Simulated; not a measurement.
# Charge transition levels of Mg started on a B site in zincblende BN

Supercell of 64 atoms (a = 7.212 Å, b = 7.212 Å, c = 7.212 Å, α = 90.00°, β = 90.00°, γ = 90.00°), the single k point (¼, ¼, ¼) without its symmetry partners, the program with PAW and plane waves, without spin–orbit coupling. Each charge state was relaxed with PBEsol; where several starts ran, each row takes the lowest. The valence top and gap of the host come from its small cell on a dense mesh, with the band extrema sought between the mesh points, lined up by the mean potential. Energies hold the monopole and alignment terms (assumed dielectric constant 7.1) and put the Fermi level at the host's valence top.

PBEsol (host gap 4.30 eV):

```csv
charge,energy less that of q = 0 (eV),moment (μB),nearest atoms to the placed atom or the middle of the vacant sites (Å)
0,0.000,1.0,"N 1.82, N 1.83, N 1.83, N 1.83"
−1,0.634,0 (no spin),"N 1.81, N 1.81, N 1.81, N 1.82"
```

Q: Where do the PBEsol transition levels lie? A level (q/q′) is [E(q′) − E(q)]/(q − q′).

A: Among the charges computed, from the valence top: (0/−1) at 0.63 eV.

Semilocal functionals tend to spread a hole or an electron that a hybrid traps.

Mg on the boron site acts as an acceptor, with its (0/−1) level low in the gap but, at 0.63 eV, too far above the valence top for efficient ionization at room temperature. Divalent Mg supplies one electron fewer than trivalent B, leaving a hole in states that are probably mainly N 2p in character, since Mg has no occupied valence level near the band edge. The moment of the neutral state fits this single hole. Filling it shortens the listed Mg–N distances only slightly and evenly, so the calculation gives no sign of a hole bound to one strongly distorted Mg–N bond. These distances exceed the host B–N bond yet are short for Mg–N, which suggests that the stiff lattice compresses the oversized ion.

The host gap of 4.30 eV is well below the experimental one, as expected from the missing derivative discontinuity of a semilocal functional. Whether Mg would yield p-type material also depends on its solubility and on compensation by native donors, neither of which follows from this level.

Wall times, where recorded: PBEsol single point (3 runs, 2 to 12 atoms), 0.5 to 3.6 s each on 7 to 8 threads, plus one NVIDIA GB300 GPU for 2 of the runs; PBEsol relaxation (2 runs, 64 atoms), 3.4 to 4.2 s each on one NVIDIA GB200 GPU, with 8 threads. They ran on 7 to 8 threads of Arm Neoverse V2 (where recorded), plus one NVIDIA GB200 or GB300 GPU for 4 of the runs. Launch command of the longest: `dft run in.yaml --threads 8 --pin off --max-ram 118750MiB --runs-dir r --events-out ev --progress --plain --backend cuda --devices 0, --max-vram 170GiB`. This isn't a like-for-like benchmark. Some machines were shared, so the times are rough. The program was a development build.
